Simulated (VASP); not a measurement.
TaC, 8 atoms in the cell. The cell holds a slab with vacuum, 8 atoms: a = 3.165 Å, b = 3.165 Å, c = 25.858 Å, α = 90.00°, β = 90.00°, γ = 90.00°. The cell was built by a generator and needn't be a form met in nature.

- Program: VASP 6.6.1
- Task: single point
- Functional: PBE
- Potentials or basis: VASP PAW PBE potentials, release 64 (Ta_pv, C)
- Cutoff: 520 eV
- k mesh: 10 × 10 × 1
- Occupations: methfessel-paxton, width 0.1 eV
- Spin: no spin polarisation
- Dipole correction: yes
- Further INCAR settings: ALGO = Fast; EDIFF = 1e-07; NBANDS = 40

Potentials or basis: VASP PAW PBE potentials, release 64 (Ta_pv, C).

Command:

```console
$ cat potpaw_PBE.64/Ta_pv/POTCAR potpaw_PBE.64/C/POTCAR > POTCAR
$ mpirun -np 1 vasp_std > vasp.out
```

Hardware: 1 thread of AMD EPYC 9R45 96-Core Processor (Zen 5) (shared host).

Estimate the wall time of this run.

Run time: 5.1 min on 1 thread of AMD EPYC 9R45 96-Core Processor (Zen 5), on a shared host, peak memory 0.4 GiB. Counts: scf iterations 31, k points 21.
